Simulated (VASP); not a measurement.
Write the native input for VASP 6.6.1 that does the following.

```
Task                   : single point
Functional             : PBE
Potentials or basis    : VASP PAW PBE potentials, release 64 (Nd, S)
Cutoff                 : 520 eV
k mesh                 : 8 × 8 × 8
Occupations            : gaussian, width 0.05 eV
Spin                   : collinear spin, ferromagnetic start
Starting moments       : [3.0, 0.0] μB
Hubbard terms          : Nd f U = 2 eV
Further INCAR settings : ALGO = Normal; EDIFF = 1e-07; NBANDS = 21
```

The structure of NdS lies in POSCAR:

```
NdS
1.0
    1.4480688300      0.8360429300      4.6202494200
   -1.4480688300      0.8360429300      4.6202494200
    0.0000000000     -1.6720858500      4.6202494200
Nd S
1 1
Direct
    0.5000000000      0.5000000000      0.5000000000
    0.0000000000      0.0000000000      0.0000000000
```

The cell comes from a database or a generator and needn't be the stable form of this composition.

The input as run:

INCAR

```
PREC     = Accurate       # precision mode
ENCUT    = 520            # plane-wave cutoff, eV
EDIFF    = 1E-7           # SCF threshold, eV
ISMEAR   = 0              # smearing method
SIGMA    = 0.05           # smearing width, eV
LREAL    = False          # projectors in reciprocal space
LASPH    = True           # aspherical terms in the spheres
NELM     = 100            # most SCF steps
ALGO     = Normal         # electronic algorithm
ISIF     = 2              # what is computed and relaxed
LWAVE    = False          # write WAVECAR
LCHARG   = False          # write CHGCAR
ISPIN    = 2              # spin polarisation
MAGMOM   = 3 0            # initial moments
LORBIT   = 11             # projections on sites
LMAXMIX  = 6              # l up to which the mixer works
LDAU     = True           # DFT+U
LDAUTYPE = 2            
LDAUL    = 3 -1           # shell
LDAUU    = 2 0            # U, eV
LDAUJ    = 0 0          
LDAUPRINT= 1            
GGA      = PE             # functional
NBANDS   = 21             # bands
```

KPOINTS

```
regular mesh
0
Gamma
  8 8 8
```

Potentials or basis: VASP PAW PBE potentials, release 64 (Nd, S).

Run with:

```sh
$ cat potpaw_PBE.64/Nd/POTCAR potpaw_PBE.64/S/POTCAR > POTCAR
$ mpirun -np 1 vasp_std > vasp.out
```

Results of the run:

```
Pressure                                              : 30.5 GPa
Band gap on the k mesh                                : none (metal or under the smearing width)
Net moment                                            : 3.62 μB per cell
Site moments                                          : Nd +3.26; S -0.07 μB
Valence electrons inside the program's atomic spheres : Nd 11.60; S 3.72
```

Caveat: the magnetic or orbital state may not be the lowest; the pressure on the cell as given is tens of GPa; spin-orbit coupling is left out, which moves the levels of the heavy elements.

Run time: 5.4 min on 1 thread of AMD EPYC 9R45 96-Core Processor (Zen 5), with other jobs on the host, peak memory 0.32 GiB.
